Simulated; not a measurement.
# Photoemission of C(111) with CHCl2 on 25 % of the top atoms and H on the rest, part 2 of 3

Aim: core-level components, unfolded bands and work function of C(111) with CHCl2 on 25 % of the top atoms and H on the rest.

DFT, PBE, plane-wave PAW, default files, scalar-relativistic.

So far: Set-up; Layer-resolved bands, DOS and potential.

## 2. Layer-resolved bands, DOS and potential (continued)

Peaks of A(k,E) at the labelled points: for each region the eleven nearest the zero at most, each over 6 % of that point's highest, less those above the energy where the solved bands run out; weight and spread sum the levels within three half widths or 0.3 eV, so near peaks share levels. Peaks of the spectral function, the first 40 of 102 rows:

| point | weight on | E (eV) | A (1/eV) | weight near the peak | rms spread of levels (eV) |
| --- | --- | --- | --- | --- | --- |
| K | total | -6.19 | 0.794 | 0.452 | 0.201 |
| K | total | -5.55 | 1.92 | 0.858 | 0.117 |
| K | total | -4.87 | 4.64 | 3.169 | 0.158 |
| K | total | -3.51 | 0.548 | 0.244 | 0.149 |
| K | total | -2.89 | 0.922 | 0.397 | 0.011 |
| K | total | 2.99 | 0.765 | 0.337 | 0 |
| K | total | 3.53 | 0.589 | 0.246 | 0 |
| K | total | 5.31 | 0.751 | 0.335 | 0.01 |
| K | total | 6.21 | 0.48 | 0.163 | 0 |
| K | top | -6.19 | 0.563 | 0.352 | 0.202 |
| K | top | -5.57 | 0.766 | 0.385 | 0.126 |
| K | top | -4.83 | 0.796 | 0.621 | 0.187 |
| K | top | -4.63 | 0.742 | 0.638 | 0.23 |
| K | top | -3.51 | 0.437 | 0.22 | 0.145 |
| K | top | -2.89 | 0.855 | 0.385 | 0.011 |
| K | top | -1.95 | 0.241 | 0.129 | 0.116 |
| K | top | -1.41 | 0.158 | 0.107 | 0.186 |
| K | top | 2.99 | 0.721 | 0.321 | 0 |
| K | top | 3.53 | 0.529 | 0.222 | 0 |
| K | top | 5.31 | 0.658 | 0.301 | 0.01 |
| K | middle | -5.55 | 0.51 | 0.202 | 0.125 |
| K | middle | -4.87 | 2.466 | 1.455 | 0.118 |
| K | bottom | -5.55 | 0.649 | 0.271 | 0.091 |
| K | bottom | -4.89 | 1.391 | 1.092 | 0.178 |
| K | bottom | -4.63 | 1.124 | 0.879 | 0.143 |
| Γ | total | -5.17 | 0.79 | 0.411 | 0.096 |
| Γ | total | -3.73 | 1.333 | 0.642 | 0.101 |
| Γ | total | -3.03 | 0.57 | 0.201 | 0.101 |
| Γ | total | -1.97 | 4.691 | 2.303 | 0.066 |
| Γ | total | -1.05 | 5.235 | 2.803 | 0.076 |
| Γ | total | 0.01 | 4.389 | 1.991 | 0.002 |
| Γ | total | 2.93 | 2.424 | 1.287 | 0.07 |
| Γ | total | 3.63 | 0.635 | 0.169 | 0 |
| Γ | total | 4.41 | 2.151 | 1.469 | 0.157 |
| Γ | total | 4.71 | 1.929 | 2.137 | 0.317 |
| Γ | total | 5.15 | 1.758 | 1.313 | 0.223 |
| Γ | top | -5.19 | 0.352 | 0.176 | 0.089 |
| Γ | top | -3.75 | 0.712 | 0.36 | 0.079 |
| Γ | top | -3.01 | 0.263 | 0.116 | 0.103 |
| Γ | top | -2.01 | 0.679 | 0.371 | 0.088 |

The DOS has structure finer than the step of the table below, so its rows give means over 1 eV, whole bins alone (the curve runs from -22.3 to 7.81 eV). Peaks (eV: height): total -6.0: 15.5, -4.8: 14.5, 6.8: 14.5, 7.6: 15.5; C 2p -6.0: 12.2, -4.8: 12.4, -3.5: 9.70, -2.9: 10.0; C 2s -15.6: 3.69, -14.6: 5.45, -10.9: 2.94, -10.0: 3.29; Cl 3p -3.7: 3.00, -2.9: 2.53, -2.4: 2.42, -1.9: 4.23; H 1s -5.1: 1.34, -4.5: 1.43, 4.9: 1.76, 5.8: 1.27.

The DOS by E, zero at the valence-band maximum; means over each step; values in states/eV/cell:

| E (eV) | total | C 2p | C 2s | Cl 3p | H 1s | Cl 3s |
| --- | --- | --- | --- | --- | --- | --- |
| -21 | 0.0331 | 0.00310 | 0.0284 | 2.4e-5 | 0.00123 | 7.8e-5 |
| -20 | 1.04 | 0.194 | 0.802 | 8.8e-4 | 0.0302 | 0.00319 |
| -19 | 2.14 | 0.534 | 1.31 | 0.0212 | 0.0931 | 0.167 |
| -18 | 3.97 | 0.962 | 1.86 | 0.0888 | 0.140 | 0.889 |
| -17 | 2.97 | 1.08 | 1.69 | 0.00379 | 0.0787 | 0.0901 |
| -16 | 6.31 | 1.88 | 2.58 | 0.0212 | 0.153 | 1.63 |
| -15 | 4.37 | 1.63 | 2.47 | 0.00208 | 0.120 | 0.120 |
| -14 | 3.51 | 1.36 | 1.96 | 0.00447 | 0.129 | 0.0409 |
| -13 | 3.39 | 1.42 | 1.69 | 0.0200 | 0.181 | 0.0708 |
| -12 | 4.96 | 2.67 | 1.60 | 0.0952 | 0.295 | 0.256 |
| -11 | 6.23 | 3.74 | 1.88 | 0.101 | 0.351 | 0.114 |
| -10 | 4.97 | 3.00 | 1.52 | 0.0805 | 0.273 | 0.0672 |
| -9 | 3.28 | 2.13 | 0.783 | 0.0775 | 0.252 | 0.0129 |
| -8 | 8.90 | 6.53 | 1.10 | 0.400 | 0.729 | 0.0720 |
| -7 | 8.39 | 6.21 | 0.729 | 0.749 | 0.581 | 0.0751 |
| -6 | 11.7 | 8.95 | 0.685 | 1.24 | 0.652 | 0.0827 |
| -5 | 11.8 | 9.36 | 0.575 | 0.819 | 1.02 | 0.0203 |
| -4 | 11.1 | 8.43 | 0.379 | 1.57 | 0.657 | 0.0105 |
| -3 | 11.1 | 8.17 | 0.227 | 2.14 | 0.483 | 0.0169 |
| -2 | 7.86 | 4.95 | 0.117 | 2.44 | 0.300 | 0.00815 |
| -1 | 3.59 | 2.91 | 0.0543 | 0.376 | 0.224 | 0.00206 |
| 0 | 0.453 | 0.449 | 4.7e-4 | 9.5e-4 | 4.8e-4 | 2.9e-5 |
| 1 | 0 | 0 | 0 | 0 | 0 | 0 |
| 2 | 2.4e-4 | 3.6e-5 | 5.8e-5 | 8.2e-5 | 1.1e-5 | 5.5e-6 |
| 3 | 3.69 | 1.06 | 0.489 | 0.988 | 0.200 | 0.115 |
| 4 | 2.47 | 0.690 | 0.141 | 0.328 | 0.332 | 0.0471 |
| 5 | 4.88 | 0.973 | 0.547 | 0.0592 | 0.819 | 0.00660 |
| 6 | 9.42 | 2.95 | 1.54 | 0.0657 | 0.825 | 0.0110 |
| 7 | 12.7 | 4.92 | 1.64 | 0.0512 | 0.724 | 0.00991 |

Simulated valence spectra by photon energy, shown to 13 eV, since a deeper line would dwarf them at some energies; the 100 % can be that line's tail at the edge; this run's widths, added to any smearing of the DOS itself: Gaussian 0.2 eV, Lorentzian 0.05 eV plus 0.05 an eV of depth. Table of intensity by binding energy, zero at the valence-band maximum; values in % of the maximum within 13 eV:

| binding energy (eV) | 21.2 eV | 60 eV | 150 eV | 1486.7 eV | 9251.7 eV |
| --- | --- | --- | --- | --- | --- |
| -1.0 | 1.09 | 1.22 | 1.15 | 1.27 | 1.06 |
| -0.5 | 1.49 | 1.59 | 1.48 | 1.55 | 1.21 |
| 0.0 | 5.66 | 5.54 | 3.57 | 2.26 | 1.49 |
| 0.5 | 9.28 | 9.01 | 6.26 | 4.32 | 2.51 |
| 1.0 | 33.4 | 30.9 | 24.7 | 18.0 | 7.34 |
| 1.5 | 45.8 | 40.5 | 42.5 | 36.7 | 13.3 |
| 2.0 | 81.1 | 66.0 | 96.3 | 95.2 | 32.8 |
| 2.5 | 85.2 | 75.2 | 81.2 | 72.1 | 28.0 |
| 3.0 | 97.3 | 85.5 | 89.7 | 78.4 | 31.2 |
| 3.5 | 98.3 | 87.3 | 92.2 | 81.7 | 33.0 |
| 4.0 | 86.3 | 80.8 | 68.3 | 53.8 | 24.2 |
| 4.5 | 94.2 | 90.4 | 65.0 | 47.6 | 26.7 |
| 5.0 | 91.2 | 90.2 | 65.1 | 49.7 | 30.2 |
| 5.5 | 81.4 | 82.0 | 61.5 | 50.1 | 32.5 |
| 6.0 | 96.4 | 99.3 | 78.0 | 69.3 | 49.7 |
| 6.5 | 70.0 | 73.0 | 63.3 | 63.7 | 50.5 |
| 7.0 | 69.1 | 74.8 | 58.7 | 56.8 | 46.4 |
| 7.5 | 64.4 | 72.3 | 53.2 | 52.2 | 46.6 |
| 8.0 | 60.6 | 69.4 | 51.3 | 52.7 | 48.7 |
| 8.5 | 42.2 | 50.0 | 37.5 | 39.9 | 36.8 |
| 9.0 | 29.0 | 38.3 | 31.1 | 37.4 | 35.1 |
| 9.5 | 20.1 | 28.9 | 24.7 | 32.6 | 33.3 |
| 10.0 | 32.4 | 48.4 | 43.2 | 60.1 | 63.3 |
| 10.5 | 32.1 | 50.6 | 45.3 | 64.3 | 70.0 |
| 11.0 | 27.2 | 52.7 | 47.8 | 69.4 | 77.3 |
| 11.5 | - | 48.5 | 45.2 | 69.8 | 82.5 |
| 12.0 | - | 44.3 | 43.7 | 75.7 | 99.5 |
| 12.5 | - | 35.4 | 36.3 | 62.6 | 78.9 |

Maxima picked by a test of local sharpness, so broad peaks and shoulders can be missing; peaks within 0.45 eV of a curve's cut are left out. Valence peaks, by row, the first 40 of 65 rows:

| photon energy (eV) | binding energy (eV) | height (% of the maximum within 13 eV) | main shell | its share (%) |
| --- | --- | --- | --- | --- |
| 21.2 | 10.71 | 33.04 | C 2p | 78.77 |
| 21.2 | 10.11 | 33.04 | C 2p | 78.87 |
| 21.2 | 7.113 | 69.98 | C 2p | 77.09 |
| 21.2 | 5.963 | 97.17 | C 2p | 77.28 |
| 21.2 | 4.663 | 96.02 | C 2p | 79.51 |
| 21.2 | 3.513 | 98.61 | C 2p | 65.46 |
| 21.2 | 2.863 | 100 | C 2p | 65.81 |
| 21.2 | 2.413 | 85.4 | C 2p | 62.88 |
| 21.2 | 1.963 | 82.03 | Cl 3p | 49.71 |
| 21.2 | 1.363 | 45.64 | C 2p | 70.64 |
| 21.2 | 0.2633 | 10.09 | C 2p | 91.65 |
| 60 | 18.16 | 36.66 | C 2s | 54.51 |
| 60 | 15.86 | 52.63 | C 2s | 44.19 |
| 60 | 14.61 | 42.98 | C 2s | 59.79 |
| 60 | 13.51 | 35.31 | C 2s | 58 |
| 60 | 11.61 | 49.1 | C 2p | 49.84 |
| 60 | 10.81 | 55.26 | C 2p | 54.13 |
| 60 | 10.11 | 49.8 | C 2p | 55.74 |
| 60 | 7.113 | 76.37 | C 2p | 76.17 |
| 60 | 5.963 | 100 | C 2p | 79.15 |
| 60 | 4.713 | 93.72 | C 2p | 82.67 |
| 60 | 3.513 | 87.53 | C 2p | 73.21 |
| 60 | 2.863 | 88.2 | C 2p | 74.38 |
| 60 | 1.963 | 66.32 | C 2p | 59.33 |
| 60 | 1.313 | 41.62 | C 2p | 79.64 |
| 150 | 18.21 | 48.1 | C 2s | 56.35 |
| 150 | 15.86 | 68.37 | C 2s | 49.26 |
| 150 | 14.66 | 48.96 | C 2s | 75.58 |
| 150 | 13.56 | 38.41 | C 2s | 76.61 |
| 150 | 11.71 | 46.28 | C 2s | 60.99 |
| 150 | 10.81 | 49.78 | C 2s | 60.23 |
| 150 | 7.063 | 59.01 | C 2p | 40.94 |
| 150 | 5.963 | 78.21 | C 2p | 42.81 |
| 150 | 5.113 | 66.3 | C 2p | 46.45 |
| 150 | 4.613 | 65.56 | C 2p | 50.42 |
| 150 | 3.613 | 94.73 | Cl 3p | 63.71 |
| 150 | 2.863 | 92.06 | Cl 3p | 63.18 |
| 150 | 2.363 | 82.98 | Cl 3p | 67.21 |
| 150 | 1.913 | 100 | Cl 3p | 80.39 |
| 1487 | 18.16 | 123.7 | Cl 3s | 63.48 |

The planar mean, electrostatic potential oscillates, so the rows of the table below give means over windows of 1 Å about each position, cut where the curve ends. Its maxima inside the range that stand out by 2 % of the span (Å: eV): 7.3: -0.231, 9.5: -1.10, 11.5: -1.03, 13.5: -0.580. Its minima: 7.0: -1.26, 8.4: -19.8, 10.5: -20.0, 12.5: -20.4, 15.4: -6.30.

From the valence-band maximum. Table of planar mean, electrostatic potential by z; means over each step:

z (Å), planar mean, electrostatic potential (eV) and a bar from the least value:
```
        0        4.5 #############################
        1        4.0 ############################
        2        3.7 ############################
        3        3.7 ############################
        4        3.7 ############################
        5        3.7 ############################
        6        3.3 ###########################
        7       -0.1 #####################
        8      -12.9 
        9       -8.5 #######
       10      -12.3 #
       11       -9.7 #####
       12      -11.3 ###
       13      -10.4 ####
       14       -1.4 ###################
       15       -4.3 ##############
       16       -1.8 ###################
       17        4.6 #############################
       18        5.1 ##############################
       19        5.1 ##############################
       20        5.1 ##############################
       21        5.0 ##############################
```

The intensity has structure finer than the step of the table below, so its rows give means over 1 eV, whole bins alone (the curve runs from -22.3 to 1.41 eV). Peaks (eV: height): Cl K-beta -2.2: 100.0; Cl K-beta, E along x -6.2: 50.8, -2.0: 106; Cl K-beta, E along y -2.3: 130; Cl K-beta, E along z -3.5: 99.8; Cl L2,3 -18.2: 58.2, -15.9: 99.6.

Shapes are the site's partial DOS without matrix elements, which overweights lines from ligand s bands. The intensity by emission energy less the core level's binding energy, zero at the valence-band maximum; means over each step; 7 of 9 lines; values in % of the unpolarised maximum:

| emission energy less the core level's binding energy (eV) | Cl K-beta | Cl K-beta, E along x | Cl K-beta, E along y | Cl K-beta, E along z | Cl L2,3 | C K | C K, E along x |
| --- | --- | --- | --- | --- | --- | --- | --- |
| -21 | 0.482 | 0.582 | 0.413 | 0.451 | 3.57 | 1.40 | 1.41 |
| -20 | 0.798 | 1.03 | 0.638 | 0.722 | 8.19 | 3.17 | 3.29 |
| -19 | 1.69 | 2.38 | 1.27 | 1.41 | 29.3 | 6.11 | 6.21 |
| -18 | 2.28 | 3.31 | 1.74 | 1.80 | 52.2 | 9.22 | 9.32 |
| -17 | 1.53 | 2.00 | 1.26 | 1.32 | 43.3 | 11.8 | 12.9 |
| -16 | 1.37 | 1.50 | 1.22 | 1.38 | 88.0 | 15.8 | 18.0 |
| -15 | 1.28 | 1.35 | 1.16 | 1.34 | 39.5 | 16.7 | 18.8 |
| -14 | 1.59 | 1.67 | 1.40 | 1.69 | 13.6 | 16.5 | 18.5 |
| -13 | 2.69 | 2.81 | 2.27 | 2.98 | 12.9 | 17.4 | 18.9 |
| -12 | 4.56 | 4.87 | 3.81 | 4.99 | 19.7 | 25.9 | 25.8 |
| -11 | 5.84 | 6.90 | 5.16 | 5.46 | 13.3 | 35.9 | 33.6 |
| -10 | 6.68 | 8.15 | 6.04 | 5.87 | 8.42 | 33.0 | 31.1 |
| -9 | 10.1 | 12.8 | 8.87 | 8.66 | 4.29 | 32.5 | 31.7 |
| -8 | 21.1 | 26.3 | 17.8 | 19.2 | 7.01 | 59.4 | 53.3 |
| -7 | 37.1 | 42.0 | 30.9 | 38.3 | 8.25 | 67.0 | 64.2 |
| -6 | 49.0 | 48.2 | 40.3 | 58.5 | 7.59 | 86.4 | 85.3 |
| -5 | 47.2 | 39.3 | 41.7 | 60.5 | 3.09 | 95.1 | 89.6 |
| -4 | 70.1 | 53.9 | 74.7 | 81.5 | 1.78 | 89.5 | 89.3 |
| -3 | 95.3 | 78.6 | 119 | 88.6 | 1.96 | 83.4 | 82.4 |
| -2 | 91.6 | 96.5 | 115 | 63.6 | 1.21 | 55.1 | 56.2 |
| -1 | 35.7 | 36.8 | 39.7 | 30.5 | 0.536 | 31.5 | 30.9 |
| 0 | 9.07 | 8.77 | 10.3 | 8.16 | 0.272 | 7.75 | 9.92 |

Sums over each group's atoms; left-over states aren't shared out by site. Site centres, by row:

| group | element | shell | occupied states | centre of occupied part (eV) | centre up to the window's top (eV) |
| --- | --- | --- | --- | --- | --- |
| adsorbate | C | 2s | 1.113 | -13.97 | -7.973 |
| adsorbate | C | 2p | 2.976 | -8.146 | -3.055 |
| adsorbate | Cl | 3s | 3.754 | -15.22 | -14.29 |
| adsorbate | Cl | 3p | 10.25 | -4.322 | -3.297 |
| adsorbate | H | 1s | 3.331 | -7.969 | -3.856 |
| layer 1 | C | 2s | 3.879 | -13.09 | -9.552 |
| layer 1 | C | 2p | 12.5 | -6.742 | -4.858 |
| layer 2 | C | 2s | 3.762 | -13.31 | -10.25 |
| layer 2 | C | 2p | 12.1 | -7.099 | -5.372 |
| layer 3 | C | 2s | 3.796 | -13.14 | -10.23 |
| layer 3 | C | 2p | 12.15 | -7.024 | -5.391 |
| middle | C | 2s | 3.79 | -13.18 | -10.3 |
| middle | C | 2p | 12.16 | -7.041 | -5.487 |
| other layers | C | 2s | 7.701 | -13.06 | -9.781 |
| other layers | C | 2p | 24.67 | -6.738 | -5.051 |
| other layers | H | 1s | 3.413 | -7.133 | -2.628 |

The spectra weight each projected shell by its atomic cross section (Dirac–Hartree–Slater) and angular factor, for linear light with the analyser at 30° from the polarisation. Broadening, on top of any smearing of the DOS itself: a Gaussian of 0.2 eV and a Lorentzian of 0.05 eV plus 0.05 times the binding energy (full widths), Fermi edge at 20 K. Each atom is damped by exp[−depth/(λ cos θ)], θ = 0° from the normal, λ from the universal curve. Curves are cut 10 eV under the photon energy, above any shell that the free atom's threshold puts out of reach, or at the lower edge of the window: 11.2 eV at 21.2 eV, 22.3 eV at 60 eV, 22.3 eV at 150 eV, 22.3 eV at 1486.7 eV and 22.3 eV at 9251.7 eV. Dipole terms alone, which is rough above 3 keV; no background, satellites or final-state effects.

Share of each shell in the spectrum's area (%), by photon energy:

| shell | 21.2 eV | 60 eV | 150 eV | 1486.7 eV | 9251.7 eV |
| --- | --- | --- | --- | --- | --- |
| C 2s | 2.3 | 25.2 | 36.9 | 43.7 | 33.3 |
| C 2p | 72.9 | 59.9 | 26.5 | 2.3 | 0.2 |
| Cl 3s | 0.0 | 4.7 | 9.6 | 32.7 | 61.0 |
| Cl 3p | 19.1 | 7.7 | 26.2 | 21.2 | 5.5 |
| H 1s | 5.8 | 2.4 | 0.8 | 0.1 | 0.0 |

Regions along c: top from 12.6 to 19.5 Å, middle from 9.2 to 12.6 Å, bottom from 3.0 to 9.2 Å. The top region's edge passes close to a layer, so the weights are only a guide.

States with weight above 0.08 nearest the zero at K of the zone, within the window kept, -6.6 to 7.4 eV (levels that the program groups as degenerate share a row):

| E (eV) | weight, total | weight, top | weight, middle | weight, bottom |
| --- | --- | --- | --- | --- |
| -4.88 | 0.40 | 0.09 | 0.26 | 0.05 |
| -4.82 | 0.09 | 0.02 | 0.03 | 0.04 |
| -4.81 | 0.51 | 0.10 | 0.35 | 0.05 |
| -4.61 | 0.80 | 0.20 | 0.23 | 0.37 |
| -4.21 | 0.12 | 0.10 | 0.02 | 0.01 |
| -3.51 | 0.17 | 0.15 | 0.01 | 0.00 |
| -2.90 | 0.20 | 0.19 | 0.01 | 0.00 |
| -2.87 | 0.20 | 0.20 | 0.00 | 0.00 |
| 2.99 | 0.34 | 0.32 | 0.02 | 0.00 |
| 3.53 | 0.25 | 0.22 | 0.02 | 0.00 |

States with weight above 0.08 nearest the zero at Γ of the zone, within the window kept, -6.6 to 7.4 eV (levels that the program groups as degenerate share a row):

| E (eV) | weight, total | weight, top | weight, middle | weight, bottom |
| --- | --- | --- | --- | --- |
| -2.20 | 0.21 | 0.08 | 0.08 | 0.06 |
| -2.07 | 0.12 | 0.10 | 0.01 | 0.01 |
| -1.98 | 0.99 | 0.10 | 0.73 | 0.17 |
| -1.97 | 0.98 | 0.09 | 0.72 | 0.17 |
| -1.06 | 0.99 | 0.21 | 0.33 | 0.45 |
| -1.05 | 0.99 | 0.21 | 0.33 | 0.45 |
| -0.89 | 0.82 | 0.24 | 0.37 | 0.21 |
| 0.00 | 1.00 | 0.11 | 0.52 | 0.36 |
| 0.00 | 0.99 | 0.12 | 0.52 | 0.36 |
| 2.91 | 0.89 | 0.05 | 0.04 | 0.73 |

The largest force component on a free atom is 0.027 eV/Å, so the atoms are at rest for these settings too.

Cost of the run (SCF, states at listed k-points and DOS, PBE, H8C25Cl2, 35 atoms, k-mesh 6×6×1, cutoff 420 eV): 2.3 min of wall time on 4 threads of Arm Neoverse V1, shared host.

(Part 2 of 3 ends here.)

[Logs are printed without paths, hosts, clocks, repeated set-up lines and the standing remarks that a program may print on its own settings, such as how far it seeks lower states.]

[Hosts, paths, dates, database ids (printed as entryN), source tags and the programs' standing remarks are cut or masked in the printed files.]

[Maps of the electrostatic potential energy from the program leave out the sawtooth potential of an applied field or a dipole correction, so their vacuum need not be flat; work functions include it.]
